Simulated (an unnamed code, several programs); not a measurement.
Cu₂CdGeSe₄ built on the stannite prototype, relaxed with PBE in the unnamed code (plane waves, PAW): space group I-42m (No. 121), tetragonal; conventional cell a = 5.836 Å, c = 11.238 Å, 23.92 Å³ an atom. Cu has 4 Se at 2.43 Å; Cd has 4 Se at 2.69 Å; Ge has 4 Se at 2.45 Å; Se has 2 Cu at 2.43 Å and 1 Ge at 2.45 Å and 1 Cd at 2.69 Å. The cell was then scaled with its shape and fractional coordinates held, which makes it stiffer than a relaxed compression. No spin polarisation. The prototype was imposed, so other structures may be more stable.

| V (Å³/atom) | E (meV/atom) |
| --- | --- |
| 22.482 | 17.08 |
| 23.200 | 4.01 |
| 23.918 | 0.00 |
| 25.353 | 13.59 |

(1) Pass a cubic E = c₀ + c₁u + c₂u² + c₃u³, with u = V − 23.738 Å³, through these points.

(2) Where is the minimum, and what bulk modulus follows?

(3) Predict the energy and the pressure at the withheld volume, 24.635 Å³.

## Answers

(1) c₀ = 0.23, c₁ = -2.660, c₂ = 7.778, c₃ = -0.6250 (meV and Å³).

(2) dE/du = 0 at u = +0.175, so V₀ = 23.91 Å³. B = V₀ d²E/dV² = 23.91 × (2c₂ + 6c₃u) = 23.91 × 14.902 = 356 meV/Å³, and 1 meV/Å³ is 0.16022 GPa: 57 GPa. A third-order Birch-Murnaghan fit to all five points gives 23.92 Å³ and 56 GPa.

(3) With u = +0.897: E ≈ 3.65 meV and P = −dE/dV ≈ -1.57 GPa. The run gives 3.60 meV and, from its stress, -1.56 GPa.

Run times: 5 of the runs behind this (PBE single point; inputs of 8 atoms) took 21 to 24 s of wall time each (median 24 s), on 2 threads of Arm Neoverse V1. Launch command: `dft run input.yaml --threads 2 --pin off --max-ram 3686MiB --backend cpu --events-out ev --progress --plain --runs-dir out`. The hosts were shared with other jobs. The unnamed code was a development build.
